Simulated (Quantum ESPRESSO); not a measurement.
# LiF (Griceite): phonons by linear response

How does LiF (Griceite) vibrate, and is this structure a minimum?

Method: DFT PBE, scalar-relativistic, plane waves, PseudoDojo norm-conserving pseudopotentials, in Quantum ESPRESSO 7.5.

Most raw output is cut from this account.

### 1. Starting point

It takes space group Fm-3m (No. 225, cubic). The conventional cell has a = 4.028 Å, b = 4.028 Å, c = 4.028 Å, α = 90.00°, β = 90.00°, γ = 90.00°. Nearest to Li lie 6 F at 2.01 Å. Nearest to F lie 6 Li at 2.01 Å. Farther neighbours and most contacts between anions are not listed.

### 2. A probe with smearing

A cheap run with smearing and empty bands tells whether the crystal has a gap, which decides between fixed occupations and smearing later on.

Contents of probe.in:

```
&CONTROL
  calculation = 'scf'
  prefix      = 'x'
  outdir      = './tmp'
  pseudo_dir  = './pseudo'
  tprnfor     = .true.
  tstress     = .true.
  verbosity   = 'high'
/
&SYSTEM
  ibrav       = 0
  nat         = 2
  ntyp        = 2
  ecutwfc     = 92.0
  occupations = 'smearing'
  smearing    = 'gaussian'
  degauss     = 0.01
/
&ELECTRONS
  conv_thr         = 1.0d-07
  mixing_beta      = 0.7
  electron_maxstep = 100
/
ATOMIC_SPECIES
 Li      6.9400  Li.upf
 F      18.9984  F.upf
CELL_PARAMETERS angstrom
    -2.014000000    0.000000000    2.014000000
     0.000000000    2.014000000    2.014000000
    -2.014000000    2.014000000    0.000000000
ATOMIC_POSITIONS crystal
 Li     0.000000000   0.000000000   0.000000000
 F      0.500000000   0.500000000   0.500000000
K_POINTS automatic
 8 8 8 0 0 0
```

The run is started by

```bash
OMP_NUM_THREADS=1 mpirun -n 4 pw.x -nk 4 -in probe.in > probe.out
```

The job ended after 2.8 s (4 MPI ranks of Intel Xeon Platinum 8375C at 2.90GHz (Ice Lake), shared host).

Numbers from this step:

- volume per atom: 8.169 Å³
- pressure: 1.675 GPa
- gap on the k-mesh: 9.114 eV

A gap of 9.1 eV opens on this mesh, so the crystal is taken as an insulator; the start stands at 1.7 GPa.

### 3. Relaxation

The relaxation runs at a cutoff a fifth above that of the response, since stress converges more slowly with the basis than frequencies do. Forces and stress are brought to rest with tight thresholds.

Contents of relax.in:

```
&CONTROL
  calculation   = 'vc-relax'
  prefix        = 'x'
  outdir        = './tmp'
  pseudo_dir    = './pseudo'
  tprnfor       = .true.
  tstress       = .true.
  forc_conv_thr = 2.0d-05
  etot_conv_thr = 1.0d-07
  nstep         = 40
/
&SYSTEM
  ibrav       = 0
  nat         = 2
  ntyp        = 2
  ecutwfc     = 110
  occupations = 'fixed'
  nbnd        = 7
/
&ELECTRONS
  conv_thr         = 1.0d-11
  mixing_beta      = 0.7
  electron_maxstep = 100
/
&IONS
/
&CELL
  press_conv_thr = 0.2
/
ATOMIC_SPECIES
 Li      6.9400  Li.upf
 F      18.9984  F.upf
CELL_PARAMETERS angstrom
    -2.014000000    0.000000000    2.014000000
     0.000000000    2.014000000    2.014000000
    -2.014000000    2.014000000    0.000000000
ATOMIC_POSITIONS crystal
 Li     0.000000000   0.000000000   0.000000000
 F      0.500000000   0.500000000   0.500000000
K_POINTS automatic
 10 10 10 0 0 0
```

The run is started by

```bash
OMP_NUM_THREADS=1 mpirun -n 4 pw.x -nk 4 -in relax.in > relax.out
```

Wall time 12 s (4 MPI ranks).

The steps of the relaxation:

```tsv
step	energy less that of the first step (eV)	largest force (eV/Å)	pressure (GPa)	volume (Å³)
1	0.0000	0.0000	1.76	16.34
2	-0.0013	0.0000	1.10	16.48
3	-0.0021	0.0000	0.41	16.65
4	-0.0022	0.0000	0.01	16.74
5	-0.0022	0.0000	0.00	16.75
6	-0.0022	0.0000	0.00	16.75
```

```tsv
conventional cell, symmetrised	before	after	change
a (Å)	4.028	4.061	+0.8 %
b (Å)	4.028	4.061	+0.8 %
c (Å)	4.028	4.061	+0.8 %
volume (Å³/atom)	8.17	8.37	+2.5 %
```

The relaxed structure:

```
Li F
1.0
    -2.03065    0.00000    2.03065
     0.00000    2.03065    2.03065
    -2.03065    2.03065    0.00000
Li F
1 1
Cartesian
  0.0000 0.0000 0.0000
  -2.0307 2.0307 2.0307
```

The last row of the table of steps is pw.x's closing run on a basis chosen anew for the final cell, so its energy can jump.

This step gave:

```
volume per atom   : 8.373 Å³
pressure          : 0.001 GPa
gap on the k-mesh : 8.897 eV
```

The volume changes by +2.5 % from the cell with which this run began.

### 4. Ground state

Perturbation theory inherits every error of the wavefunctions, so the threshold is set near the limit of the arithmetic. With a gap, occupations are fixed, which also allows the response to an electric field.

Contents of scf.in:

```
&CONTROL
  calculation = 'scf'
  prefix      = 'x'
  outdir      = './tmp'
  pseudo_dir  = './pseudo'
  tprnfor     = .true.
  tstress     = .true.
/
&SYSTEM
  ibrav       = 0
  nat         = 2
  ntyp        = 2
  ecutwfc     = 92.0
  occupations = 'fixed'
  nbnd        = 7
/
&ELECTRONS
  conv_thr         = 1.0d-12
  mixing_beta      = 0.7
  electron_maxstep = 100
/
ATOMIC_SPECIES
 Li      6.9400  Li.upf
 F      18.9984  F.upf
CELL_PARAMETERS angstrom
    -2.030652048    0.000000000    2.030652048
     0.000000000    2.030652048    2.030652048
    -2.030652048    2.030652048    0.000000000
ATOMIC_POSITIONS crystal
 Li     0.000000000   0.000000000   0.000000000
 F      0.500000000   0.500000000   0.500000000
K_POINTS automatic
 12 12 12 0 0 0
```

The run is started by

```bash
OMP_NUM_THREADS=1 mpirun -n 4 pw.x -nk 4 -in scf.in > scf.out
```

Elapsed: 4.6 s, on 4 MPI ranks; 17 s of CPU time.

Numbers from this step:

| Item | Value |
| --- | --- |
| pressure | -0.01200 GPa |

The cell stands at -0.012 GPa, close enough for phonons.

### 5. Phonons on a q mesh

Linear response treats each wavevector in the unit cell, with no supercell; the 4×4×4 mesh fixes the range of the force constants to be had.

Contents of ph.in:

```
phonons
&INPUTPH
  prefix = 'x'
  outdir = './tmp'
  fildyn = 'x.dyn'
  tr2_ph = 1.0d-18
  epsil  = .true.
  ldisp  = .true.
  nq1    = 4
  nq2    = 4
  nq3    = 4
/
```

The run is started by

```bash
OMP_NUM_THREADS=1 mpirun -n 4 ph.x -nk 4 -in ph.in > ph.out
```

Run time: 21 min. Hardware: 4 MPI ranks; 82 min of CPU time.

Read from the output:

```
miss of the charge sum rule                                        : 1.00e-5 e
largest acoustic frequency at the zone centre before the sum rule  : -7.43 cm⁻¹
highest optical zone-centre mode (no LO-TO term)                   : 270.2 cm⁻¹
lowest optical zone-centre mode                                    : 270.2 cm⁻¹
mean high-frequency dielectric constant                            : 2.044
largest Born charge in size (third of the trace)                   : 1.055 e
lowest mode on the q mesh (acoustic ones at the zone centre apart) : 131.3 cm⁻¹
```

Frequencies (cm⁻¹) at each irreducible wavevector; negative means imaginary. Frequencies by wavevector:

```tsv
q (fractions)	star	mode 1	mode 2	mode 3	mode 4	mode 5	mode 6
0 0 0	1	-7.43	-7.43	-7.43	270.2	270.2	270.2
0 0 0.25	8	131.3	131.3	250.7	269.7	269.7	606.7
0 0 -0.5	4	194.7	194.7	262.3	262.3	372.4	580.9
0 0.25 0.25	6	175.1	175.1	238.1	289.7	289.7	541.2
0 0.25 -0.5	24	218.8	254.3	287.7	316.2	340.6	487.3
0 0.25 -0.25	12	185.9	259.3	268.2	306	328.5	525.7
0 -0.5 -0.5	3	239.9	239.9	310.7	310.7	329.4	446.6
0.25 -0.5 -0.25	6	258	299.4	299.4	348.6	378.6	378.6
```

Born charge (rows field, columns displacement), before the sum rule (e), principal values of the symmetric part by kind of site:

```tsv
atom	atoms with these values	low	middle	high	mean
Li1	1	1.05	1.05	1.05	1.05
F2	1	-1.05	-1.05	-1.05	-1.05
```

In full for F2:

```
-1.05  0.00  0.00
 0.00 -1.05  0.00
 0.00  0.00 -1.05
```

High-frequency dielectric tensor:

```
2.04 0.00 0.00
0.00 2.04 0.00
0.00 0.00 2.04
```

The acoustic modes at Γ come out as far as 7.4 cm⁻¹ from zero, where they should vanish, a small numerical error; the Born charges miss their sum rule by 1.0e-5 e, which is good.

### 6. Force constants in real space

The dynamical matrices of the mesh are Fourier-transformed to force constants in real space, after the long-range dipole part is taken out.

Contents of q2r.in:

```
&INPUT
  fildyn = 'x.dyn'
  zasr   = 'crystal'
  flfrc  = 'x.fc'
/
```

The run is started by

```bash
q2r.x < q2r.in > q2r.out
```

It took 0.7 s on 1 thread.

### 7. Dispersion

From the force constants any wavevector is cheap; points of the mesh come back as solved, but for the sum rule and, in polar crystals, the LO-TO term at Γ; the rest is interpolation.

Contents of matdyn.in:

```
&INPUT
  asr              = 'crystal'
  flfrc            = 'x.fc'
  flfrq            = 'x.freq'
  flvec            = 'x.modes'
  q_in_band_form   = .true.
  q_in_cryst_coord = .true.
/
8
  0.0000000   0.0000000   0.0000000  12  ! GAMMA
 -0.0000000   0.5000000   0.5000000  12  ! X
 -0.0000000   0.6250000   0.3750000   1  ! U
 -0.3750000   0.3750000  -0.0000000  12  ! K
  0.0000000   0.0000000   0.0000000  12  ! GAMMA
 -0.0000000   0.5000000  -0.0000000  12  ! L
 -0.2500000   0.5000000   0.2500000  12  ! W
 -0.0000000   0.5000000   0.5000000   1  ! X
```

The run is started by

```bash
matdyn.x -in matdyn.in > matdyn.out
```

Elapsed: 0.72 s, on 1 thread.

Read from the output:

| Property | Result |
| --- | --- |
| lowest frequency on the path | 0 cm⁻¹ |

Matdyn.x, sum rule crystal. Phonon branches along the path, in cm⁻¹:

```tsv
point	branch 1	branch 2	branch 3	branch 4	branch 5	branch 6
Γ	0	0	0	270	270	623
halfway	175	175	238	290	290	541
X	240	240	311	311	329	447
halfway	237	260	307	325	335	438
U	230	296	296	313	395	410
jump to K	230	296	296	313	395	410
halfway	147	204	260	265	306	572
Γ	0	0	0	270	270	623
halfway	131	131	251	270	270	607
L	195	195	262	262	372	581
halfway	217	255	284	314	356	500
W	258	299	299	349	379	379
halfway	249	264	322	329	331	428
X	240	240	311	311	329	447
```

All branches are real along the path.

### 8. Density of states

Sums over the zone need many more wavevectors than were solved, so the interpolation is sampled on a dense mesh.

Contents of matdyn.in:

```
&INPUT
  asr    = 'crystal'
  flfrc  = 'x.fc'
  dos    = .true.
  fldos  = 'x.dos'
  nk1    = 19
  nk2    = 19
  nk3    = 19
  deltaE = 1.0
/
```

The run is started by

```bash
matdyn.x -in matdyn.in > matdyn.out
```

The job ended after 12 s (1 thread).

This step gave:

```
share of modes beyond 3i cm⁻¹ on the dense interpolated mesh : 0
zero-point energy per atom                                   : 57.13 meV
heat capacity at 300 K                                       : 20.67 J/(mol atoms K)
vibrational entropy at 300 K                                 : 19.14 J/(mol atoms K)
```

The phonon density of states has structure finer than the step of the table below, so its rows give means over 20 cm⁻¹, whole bins alone (the curve runs from 0 to 620 cm⁻¹). Peaks (cm⁻¹: height): total 236.0: 0.0221, 268.0: 0.0476, 316.0: 0.0499, 356.0: 0.0177; F 236.0: 0.0209, 268.0: 0.0159, 316.0: 0.0300, 356.0: 0.00966; Li 268.0: 0.0317, 444.0: 0.00545.

Tetrahedra. Phonon density of states against wavenumber; means over each step; values in 1/cm⁻¹/cell:

```tsv
wavenumber (cm⁻¹)	total	F	Li
20	3.0e-5	2.3e-5	6.5e-6
40	2.1e-4	1.5e-4	5.4e-5
60	5.6e-4	4.1e-4	1.4e-4
80	0.00106	8.0e-4	2.7e-4
100	0.00183	0.00139	4.4e-4
120	0.00286	0.00221	6.5e-4
140	0.00432	0.00342	9.0e-4
160	0.00645	0.00527	0.00118
180	0.0101	0.00871	0.00143
200	0.0173	0.0159	0.00143
220	0.0203	0.0191	0.00119
240	0.0197	0.0186	0.00111
260	0.0230	0.0131	0.00992
280	0.0438	0.0148	0.0290
300	0.0375	0.0112	0.0263
320	0.0335	0.0174	0.0160
340	0.0113	0.00449	0.00680
360	0.0131	0.00638	0.00675
380	0.00305	4.2e-4	0.00262
400	8.0e-4	5.9e-5	7.3e-4
420	0.00294	2.7e-4	0.00267
440	0.00541	5.9e-4	0.00482
460	0.00510	5.4e-4	0.00456
480	0.00492	5.1e-4	0.00441
500	0.00503	5.3e-4	0.00449
520	0.00519	5.7e-4	0.00462
540	0.00539	6.3e-4	0.00476
560	0.00564	7.0e-4	0.00494
580	0.00528	7.8e-4	0.00450
600	0.00339	7.2e-4	0.00268
```

Harmonic thermodynamic functions per atom, summed over the density of states scaled to three modes an atom; melting is ignored. Thermodynamic functions:

```tsv
T (K)	F_vib (meV/atom)	S (J/mol-atom/K)	C_V (J/mol-atom/K)
0	57.13	0	0
50	57.09	0.335	1.206
100	56.35	2.945	7.468
200	48.94	11.47	16.87
300	32.95	19.14	20.67
400	9.78	25.34	22.36
500	-19.2	30.44	23.23
600	-53.03	34.72	23.73
700	-90.97	38.4	24.04
800	-132.5	41.63	24.25
900	-177.1	44.49	24.39
1000	-224.6	47.07	24.49
```

At 300 K the heat capacity has reached 83 % of the Dulong-Petit value.

### 9. Zone-centre analysis

A rigid shift of the crystal must cost nothing, but grids and finite bases break this; the acoustic sum rule is imposed before the matrix is diagonalised again. With Born charges the intensities follow, and the static dielectric tensor.

Contents of dynmat.in:

```
&INPUT
  fildyn = 'x.dyn1'
  asr    = 'simple'
  fileig = 'dynmat.eig'
  lperm  = .true.
/
```

The run is started by

```bash
dynmat.x -in dynmat.in > dynmat.out
```

Elapsed: 0.66 s, on 1 thread.

This step gave:

```yaml
highest_optical_zone_centre_mode_no_lo_to_term: 270.4 cm⁻¹
lowest_optical_zone_centre_mode: 270.4 cm⁻¹
mean_static_dielectric_constant: 10.84
```

Unit eigenvectors of the mass-weighted matrix after the sum rule; no LO-TO term. The modes at Γ (shares of kinetic energy by element, %):

```tsv
mode	frequency (cm⁻¹)	symmetry	Li %	F %
1	0.0	acoustic	27	73
2	0.0	acoustic	27	73
3	0.0	acoustic	27	73
4	270.4	T1u	73	27
5	270.4	T1u	73	27
6	270.4	T1u	73	27
```

Displacements in mode 6 (270.4 cm⁻¹), the largest set to 1:
```
Li1  0.00  1.00  0.00
F2   0.00 -0.37  0.00
```

Degenerate modes summed, no LO-TO term. Lines of the infrared spectrum (strongest = 100):

```tsv
position (cm⁻¹)	lines merged	label	IR intensity, relative
270	3	T1u	100
```

Static dielectric tensor (ions relaxed, fixed cell):

```
10.84  0.00  0.00
 0.00 10.84  0.00
 0.00  0.00 10.84
```

The rule moves no optical mode by more than 0.2 cm⁻¹.

### 10. A frozen mode

The atoms are moved along one mode, by 0.015 Å at most in any Cartesian component, and the restoring forces give its frequency without the response code: a check of the response kernel of this functional.

Contents of frozen.in:

```
&CONTROL
  calculation = 'scf'
  prefix      = 'x'
  outdir      = './tmp'
  pseudo_dir  = './pseudo'
  tprnfor     = .true.
/
&SYSTEM
  ibrav       = 0
  nat         = 2
  ntyp        = 2
  ecutwfc     = 92.0
  occupations = 'fixed'
  nbnd        = 7
/
&ELECTRONS
  conv_thr         = 1.0d-11
  mixing_beta      = 0.7
  electron_maxstep = 100
/
ATOMIC_SPECIES
 Li      6.9400  Li.upf
 F      18.9984  F.upf
CELL_PARAMETERS angstrom
    -2.030652048    0.000000000    2.030652048
     0.000000000    2.030652048    2.030652048
    -2.030652048    2.030652048    0.000000000
ATOMIC_POSITIONS crystal
 Li    -0.003693395   0.003693395   0.003693395
 F      0.501349327   0.498650673   0.498650673
K_POINTS automatic
 12 12 12 0 0 0
```

The run is started by

```bash
OMP_NUM_THREADS=1 mpirun -n 4 pw.x -nk 4 -in frozen.in > frozen.out
```

Run time: 9.4 s. Hardware: 4 MPI ranks; 37 s of CPU time.

This step gave:

```
frequency from the forces      : 270.9 cm⁻¹
frequency from linear response : 270.4 cm⁻¹
```

The forces give 270.9 cm⁻¹ against 270.4 cm⁻¹ from linear response after the sum rule.

### 11. Sum rules set otherwise (asr no)

Without the rule the raw error of the acoustic modes shows.

Contents of dynmat.in:

```
&INPUT
  fildyn = 'x.dyn1'
  asr    = 'no'
  fileig = 'dynmat.eig'
  lperm  = .true.
/
```

The run is started by

```bash
dynmat.x -in dynmat.in > dynmat.out
```

The job ended after 0.63 s (1 thread).

Read from the output:

| Quantity | Value |
| --- | --- |
| highest optical zone-centre mode (no LO-TO term) | 270.2 cm⁻¹ |
| lowest optical zone-centre mode | 270.2 cm⁻¹ |
| mean static dielectric constant | 10.85 |

Zone-centre frequencies as printed; negative means imaginary. Modes:

```tsv
mode	frequency (cm⁻¹)
1	-7.43
2	-7.43
3	-7.43
4	270.2
5	270.2
6	270.2
```

Against the first rule no mode moves by more than 7.5 cm⁻¹.

### 12. Sum rules set otherwise (asr crystal)

The rule can be imposed in more than one way; the choices should agree where the raw error is small.

Contents of dynmat.in:

```
&INPUT
  fildyn = 'x.dyn1'
  asr    = 'crystal'
  fileig = 'dynmat.eig'
  lperm  = .true.
/
```

The run is started by

```bash
dynmat.x -in dynmat.in > dynmat.out
```

The job ended after 0.63 s (1 thread).

This step gave:

| Property | Result |
| --- | --- |
| highest optical zone-centre mode (no LO-TO term) | 270.3 cm⁻¹ |
| lowest optical zone-centre mode | 270.3 cm⁻¹ |

Zone-centre frequencies as printed; negative means imaginary. Modes:

```tsv
mode	frequency (cm⁻¹)
1	0
2	0
3	0
4	270.3
5	270.3
6	270.3
```

Against the first rule no mode moves by more than 0.2 cm⁻¹.

### 13. Modes along a direction of q (1 0 0)

A longitudinal polar mode sets up a macroscopic field that stiffens it; the term hangs on the direction from which q goes to zero.

Contents of dynmat.in:

```
&INPUT
  fildyn = 'x.dyn1'
  asr    = 'simple'
  fileig = 'dynmat.eig'
  q(1)   = 1.0
  q(2)   = 0.0
  q(3)   = 0.0
/
```

The run is started by

```bash
dynmat.x -in dynmat.in > dynmat.out
```

It took 0.63 s on 1 thread.

Read from the output:

```
highest mode moved by the LO-TO term : 622.6 cm⁻¹
```

Zone-centre frequencies as printed; negative means imaginary. Modes:

```tsv
mode	frequency (cm⁻¹)
1	0
2	0
3	0
4	270.4
5	270.4
6	622.6
```

The field moves one mode, from 270 to 623 cm⁻¹; the others stay.

(Part 1 of 2 ends here.)

[Host names and launcher messages were left out of these logs when they were recorded.]

[Logs are printed without paths, hosts, clocks, repeated set-up lines and the standing remarks that a program may print on its own settings, such as how far it seeks lower states.]

[Hosts, paths, dates, database ids (printed as entryN), source tags and the programs' standing remarks are cut or masked in the printed files.]
